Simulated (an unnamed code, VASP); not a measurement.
One calculation of Ga2H, two programs

```
Ga H
1.0
     4.76590    0.00000    0.00000
     0.00000    4.76590    0.00000
     0.00000    0.00000    4.76590
Ga H
4 2
Direct
  0.25000 0.25000 0.25000
  0.75000 0.75000 0.25000
  0.75000 0.25000 0.75000
  0.25000 0.75000 0.75000
  0.00000 0.00000 0.00000
  0.50000 0.50000 0.50000
```

Alike in both runs: task relaxation of cell and atoms; functional PBE; k mesh 4 × 4 × 4; occupations gaussian, width 0.1 eV; no spin polarisation.

```csv
,VASP,unnamed code
version,VASP 6.6.1,unnamed code
potentials or method,"VASP PAW PBE potentials, release 64 (Ga_d, H)","scalar-relativistic, plane waves, PAW"
plane-wave cutoff (eV),600,420
valence electrons in the cell,54,54
```

The unnamed code gave:

| Quantity | Value |
| --- | --- |
| gap on the k mesh at the Fermi level, each at its own relaxed structure (eV) | none |
| relaxed volume (Å³/atom) | 14.83 |
| relaxed cell length with the largest relative difference (Å) | 4.464 |
| energy change over the relaxation (meV/atom) | -68 |

Q: What did VASP give for the same quantities?

A: gap on the k mesh at the Fermi level, each at its own relaxed structure (eV): none; relaxed volume (Å³/atom): 14.67; relaxed cell length with the largest relative difference (Å): 4.449; energy change over the relaxation (meV/atom): -68.

A gap of «none» marks a metal or a gap that the smearing closes.

Caveats: the volume moved by over 15 % (VASP).

How long it took:

|  | VASP | unnamed code |
| --- | --- | --- |
| wall time | not given | 22 s |
| run on | 1 core | 1 thread |
| processor | Intel Xeon Platinum 8375C (Ice Lake) | Arm Neoverse N1 |
| launch command | `mpirun -np 1 vasp_std > vasp.out` | `dft run input.yaml --threads 1 --pin off --max-ram 2048MiB --backend cpu --events-out ev --progress --plain --runs-dir out` |

Each time is that of a single run on a shared host, so it is rough. The unnamed code's time covers its whole relaxation, of 5 steps. The unnamed code was a development build. These times show the scale of the cost.
